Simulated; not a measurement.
Input of a run:

The input input.yaml:

```yaml
crystal:
  lattice:
    - [3.55919028, 0.0, 0.0]
    - [0.0, 3.55919028, 0.0]
    - [0.0, 0.0, 3.55919028]
  atoms:
    - { symbol: Cr, position: [0.0, 0.0, 0.0], spin: 3.0 }
    - { symbol: Te, position: [0.5, 0.5, 0.5] }
hamiltonian:
  xc: lda
  pseudopotentials: { kind: paw }
  hubbard: { sites: [{ species: Cr, l: d, u_eff: 5.0 }] }
magnetization:
  spin_polarized: true
kpoints:
  mp_grid: { grid: [6, 6, 6] }
scf:
  occupations: { method: fermi_dirac, width: 0.05 }
  n_extra_bands: 6
output:
  forces: true
  stress: true
  eigenvalues: true
  dos: { projected: false, de: 0.05, nscf_kmesh: { grid: [9, 9, 9] } }
  write_density: true
  write_potential: true
  elf: true
  volumetric_format: npy
```

Potentials or basis: built-in PAW.

Command:

```sh
$ dft run input.yaml --threads 2 --pin off --max-ram 5632MiB --backend cpu --events-out ev --progress --plain --runs-dir out
```

What does it give for the absolute moment?

4.98 μB per cell.

What does it give for the band gap on the k mesh?

None (metal or under the smearing width).

What does it give for the net moment?

4.23 μB per cell.

States per cell in windows of 1 eV (zero at the Fermi level; states under -8 eV left out):
```csv
from (eV),up,down
-8.0,0.00,0.00
-7.0,0.17,0.00
-6.0,0.83,0.24
-5.0,0.99,0.65
-4.0,2.00,0.55
-3.0,1.94,0.45
-2.0,0.73,0.47
-1.0,0.38,0.54
0.0,0.73,0.14
1.0,0.51,0.25
2.0,0.30,0.38
3.0,0.37,0.96
4.0,0.42,1.40
5.0,0.60,2.82
6.0,0.68,0.79
7.0,0.34,0.98
```

Caveat: the magnetic or orbital state may not be the lowest; a cell with one magnetic atom can't hold antiferromagnetic order, which such compounds often take; the U is typed as a test and isn't derived for this compound; the density of states is complete only up to the lowest level of the last band computed. The state reached can hang on the start; a lower one may exist.

Cost: the run behind this (2 atoms in its input) took 2.6 s of wall time on 2 threads of Arm Neoverse V2, with a peak memory of 0.34 GiB. The host was shared, and the program was a development build.
